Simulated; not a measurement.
Below is a relaxed structure of EuCd. The cell was found from a structure generator's guess, not taken from experiment.

Computed with an electronic-structure code, DFT PBE, scalar-relativistic, plane waves, PAW. Cutoff 420 eV, Γ-centred mesh, Gaussian smearing, collinear spin.

```
CELL_PARAMETERS angstrom
0.00000 3.31074 3.31074
3.31074 0.00000 3.31074
3.31074 3.31074 0.00000
ATOMIC_POSITIONS crystal
Eu 0.50000 0.50000 0.50000
Cd 0.00000 0.00000 0.00000
```

Energies over the elements count from the elements' standard structures at the same level, with no fitted energy shifts.

Q: What space group does it have?

A: Fm-3m (No. 225), the rock salt type. Conventional cell: a = 6.621 Å. Eu is surrounded by 6 Cd at 3.31 Å; Cd is surrounded by 6 Eu at 3.31 Å.

Q: How far does it lie from the elements in energy?

A: −0.12 eV/atom. Whether it is stable depends on the other phases of the system, which aren't compared here.

Q: Is it a metal?

A: Yes, bands cross the Fermi level on the 14×14×14 mesh.

Q: Which magnetic moments does it keep?

A: 3.68 μB per atom net, the space between the atoms included; by site: Eu 6.9 μB.

The last run used collinear spin, a 14×14×14 mesh for its 2-atom cell and Gaussian smearing of 0.10 eV. The 4f shell of Eu is treated without a Hubbard U, which places its levels poorly. Another magnetic order may lie lower. Symmetry constrained the relaxation, so the result can be a saddle point.

Wall times with 2 atoms in the input, where recorded: PBE single point, 13 s; PBE cell relaxation (2 runs), 37 s to 2.7 min each. They ran on one thread of Arm Neoverse N1. Launch command: `dft run input.yaml --threads 1 --pin off --max-ram 2560MiB --backend cpu --events-out ev --progress --plain --runs-dir out`. This isn't a like-for-like benchmark. The hosts were shared, and the program was a development build.
